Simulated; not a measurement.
# Ti started on a Ga site in zincblende GaAs, 64 atoms, charge −2

All numbers come from an electronic-structure code (PAW, plane waves, no spin–orbit coupling) at the single k point (¼, ¼, ¼) without its symmetry partners. The atoms were relaxed with PBEsol in a fixed cell; other functionals are single points on those atoms unless said otherwise. The valence top and gap of the host come from its small cell on a dense mesh, with the band extrema sought between the mesh points, lined up by the mean potential, PBEsol gap 0.42 eV, r²SCAN gap 0.99 eV. The charge correction uses an assumed dielectric constant of 12.9.

Relaxed structure:

```yaml
crystal:
  lattice:
    - [11.32000, 0.00000, 0.00000]
    - [0.00000, 11.32000, 0.00000]
    - [0.00000, 0.00000, 11.32000]
  atoms:
    - { symbol: Ga, position: [0.99946, 0.00011, 0.99918] }
    - { symbol: Ga, position: [0.99957, 0.00031, 0.49992] }
    - { symbol: Ga, position: [0.99961, 0.50024, 0.99976] }
    - { symbol: Ga, position: [0.99932, 0.50001, 0.49941] }
    - { symbol: Ga, position: [0.50002, 0.00044, 0.99979] }
    - { symbol: Ga, position: [0.49967, 0.00001, 0.49945] }
    - { symbol: Ga, position: [0.49970, 0.50022, 0.99909] }
    - { symbol: Ga, position: [0.24983, 0.25035, 0.00001] }
    - { symbol: Ga, position: [0.24820, 0.24903, 0.50102] }
    - { symbol: Ga, position: [0.24977, 0.74972, 0.99879] }
    - { symbol: Ga, position: [0.24952, 0.74879, 0.49687] }
    - { symbol: Ga, position: [0.74920, 0.25072, 0.99881] }
    - { symbol: Ga, position: [0.74852, 0.25016, 0.49713] }
    - { symbol: Ga, position: [0.74921, 0.74978, 0.00003] }
    - { symbol: Ga, position: [0.75083, 0.75158, 0.50061] }
    - { symbol: Ga, position: [0.25015, 0.00027, 0.24973] }
    - { symbol: Ga, position: [0.25026, 0.99940, 0.74883] }
    - { symbol: Ga, position: [0.24877, 0.50173, 0.24809] }
    - { symbol: Ga, position: [0.25000, 0.49756, 0.74842] }
    - { symbol: Ga, position: [0.74932, 0.99954, 0.24966] }
    - { symbol: Ga, position: [0.74927, 0.00057, 0.74894] }
    - { symbol: Ga, position: [0.74850, 0.49779, 0.24960] }
    - { symbol: Ga, position: [0.75114, 0.50113, 0.75076] }
    - { symbol: Ga, position: [0.00019, 0.25016, 0.24980] }
    - { symbol: Ga, position: [0.99940, 0.25040, 0.74918] }
    - { symbol: Ga, position: [0.99925, 0.74967, 0.24997] }
    - { symbol: Ga, position: [0.00028, 0.74940, 0.74906] }
    - { symbol: Ga, position: [0.50129, 0.24901, 0.24858] }
    - { symbol: Ga, position: [0.49710, 0.24974, 0.74853] }
    - { symbol: Ga, position: [0.49718, 0.74890, 0.24948] }
    - { symbol: Ga, position: [0.50087, 0.75153, 0.75086] }
    - { symbol: Ti, position: [0.50290, 0.50337, 0.50318] }
    - { symbol: As, position: [0.12504, 0.12522, 0.12482] }
    - { symbol: As, position: [0.12380, 0.12416, 0.62554] }
    - { symbol: As, position: [0.12378, 0.62626, 0.12355] }
    - { symbol: As, position: [0.12552, 0.62505, 0.62456] }
    - { symbol: As, position: [0.62602, 0.12443, 0.12370] }
    - { symbol: As, position: [0.62472, 0.12568, 0.62457] }
    - { symbol: As, position: [0.62469, 0.62520, 0.12516] }
    - { symbol: As, position: [0.63001, 0.63045, 0.62987] }
    - { symbol: As, position: [0.37524, 0.37556, 0.12503] }
    - { symbol: As, position: [0.37408, 0.37404, 0.62323] }
    - { symbol: As, position: [0.37521, 0.87599, 0.12412] }
    - { symbol: As, position: [0.37485, 0.87439, 0.62418] }
    - { symbol: As, position: [0.87572, 0.37535, 0.12436] }
    - { symbol: As, position: [0.87434, 0.37502, 0.62446] }
    - { symbol: As, position: [0.87506, 0.87525, 0.12489] }
    - { symbol: As, position: [0.87592, 0.87622, 0.62526] }
    - { symbol: As, position: [0.37498, 0.12595, 0.37508] }
    - { symbol: As, position: [0.37501, 0.12456, 0.87566] }
    - { symbol: As, position: [0.37420, 0.62352, 0.37397] }
    - { symbol: As, position: [0.37477, 0.62507, 0.87387] }
    - { symbol: As, position: [0.87561, 0.12470, 0.37502] }
    - { symbol: As, position: [0.87472, 0.12565, 0.87461] }
    - { symbol: As, position: [0.87404, 0.62513, 0.37475] }
    - { symbol: As, position: [0.87589, 0.62582, 0.87593] }
    - { symbol: As, position: [0.12537, 0.37564, 0.37479] }
    - { symbol: As, position: [0.12431, 0.37569, 0.87574] }
    - { symbol: As, position: [0.12412, 0.87633, 0.37508] }
    - { symbol: As, position: [0.12500, 0.87541, 0.87447] }
    - { symbol: As, position: [0.62318, 0.37480, 0.37425] }
    - { symbol: As, position: [0.62434, 0.37526, 0.87365] }
    - { symbol: As, position: [0.62450, 0.87467, 0.37451] }
    - { symbol: As, position: [0.62538, 0.87662, 0.87590] }
```

Chemical potentials μ are those of reference phases of the elements at zero temperature by the same functional (the usual solids, diamond for C, grey Sn, and the molecules H2, N2, O2, F2, Cl2, Br2 and S8).

```
functional  E(defect) − E(host) − Σ nμ + q·E_VBM (eV)  monopole (eV)  alignment (eV)  formation energy at E_F = VBM (eV)  moment (μB)            wall time, shared host
    PBEsol                                       2.64           0.56           -0.16                                3.04          3.0  11 s on NVIDIA H100 (relaxation)
```

(1) Estimate the formation energy and moment that r²SCAN gives on these atoms.

(2) How does the monopole term follow by hand for this cubic cell?

r²SCAN one-electron levels near the gap (the ten most localised at most), from the host's valence top, not corrected for the charge's images:

```
level (eV)  spin  filling  atoms sharing it  element of the atom with most weight
      0.86    up     1.00               2.5                                    Ti
      0.86    up     1.00               2.5                                    Ti
```

The charge may sit partly in a band of the host, at the cell's one k point and not at the band edge; then the formation energy is too high and the charge correction doesn't apply as it stands.

All elements are taken at their own reference at once; growth conditions shift these energies, within the limits that competing phases set.

One k point and a cell of this size can leave errors of several tenths of an eV in such numbers.

## Answers

(1) 3.32 eV at E_F = VBM (2.91 eV before the monopole term 0.56 eV and the alignment -0.15 eV), moment 3.0 μB.

(2) q²·α·e²/(4πε₀)/(2εL) with the Madelung constant α = 2.837 and e²/4πε₀ = 14.40 eV·Å: 4 × 2.837 × 14.40 / (2 × 12.9 × 11.320) = 0.56 eV.
